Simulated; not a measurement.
All numbers below come from DFT PBE, scalar-relativistic, plane waves, PAW. Settings: cutoff 420 eV, Γ-centred meshes spaced at most about 0.3 Å⁻¹ (2π included), Gaussian smearing. No spin polarisation.

Temperature and zero-point effects are left out.

**Question.** Which of these relaxed structures of SrCl₂ is the lowest in energy?
A.

```
Sr Cl
1.0
     0.00000    3.51964    3.51964
     3.51964    0.00000    3.51964
     3.51964    3.51964    0.00000
Sr Cl
1 2
Direct
  0.50000 0.50000 0.50000
  0.25000 0.25000 0.25000
  0.75000 0.75000 0.75000
```

B.

```
Sr Cl
1.0
     4.47050    0.00000    0.00000
    -2.23525    3.87157    0.00000
     0.00000    0.00000   12.21704
Sr Cl
2 4
Direct
  0.33333 0.66667 0.12002
  0.66667 0.33333 0.62002
  0.66667 0.33333 0.23368
  0.33333 0.66667 0.73368
  0.00000 0.00000 0.50730
  0.00000 0.00000 0.00730
```

C.

```
Sr Cl
1.0
     4.82162    0.00000    0.00000
     0.00000    4.82162    0.00000
     0.00000    0.00000    3.78444
Sr Cl
1 2
Cartesian
  2.4108 2.4108 1.8922
  2.4108 0.0000 0.0000
  0.0000 2.4108 0.0000
```

D.

```
Sr Cl
1.0
     5.59369    0.00000    0.00000
     0.00000    5.59369    0.00000
     0.00000    0.00000    7.68336
Sr Cl
1 2
Direct
  0.50000 0.50000 0.00000
  0.50000 0.00000 0.00000
  0.00000 0.50000 0.00000
```

E.

```
Sr Cl
1.0
     6.75985    0.00000    0.00000
     0.00000    6.76467    0.00000
     0.00000    0.00000    4.49888
Sr Cl
2 4
Direct
  0.50000 0.50000 0.50000
  0.00000 0.00000 0.00000
  0.80106 0.19044 0.50000
  0.19894 0.80956 0.50000
  0.30106 0.30956 0.00000
  0.69894 0.69044 0.00000
```

**Answer.** A. The next of these, E, lies 21 meV/atom higher. Forms: A fluorite type, Fm-3m; E CaCl2 type, Pnnm; B P6_3mc; C P4/mmm; D P4/mmm. Counting Cl atoms around Sr (those within 1.25 times the shortest such distance or 1.15 times the sum of covalent radii): A has Sr 8; E has Sr 6; B has Sr 6; C has Sr 8; D has Sr 4. Origin: A, reached from a cell as deposited in COD, among other starts; B, C, D and E, invented.

Weakly bound directions are ill-defined at this level, which has no dispersion term (P6_3mc, P4/mmm at 80.1 Å³/atom), and this can change margins and order among such cells. Cells relaxed within their symmetry can be saddle points. Some candidate types were left out of the draw beforehand, so a known form may be missing.
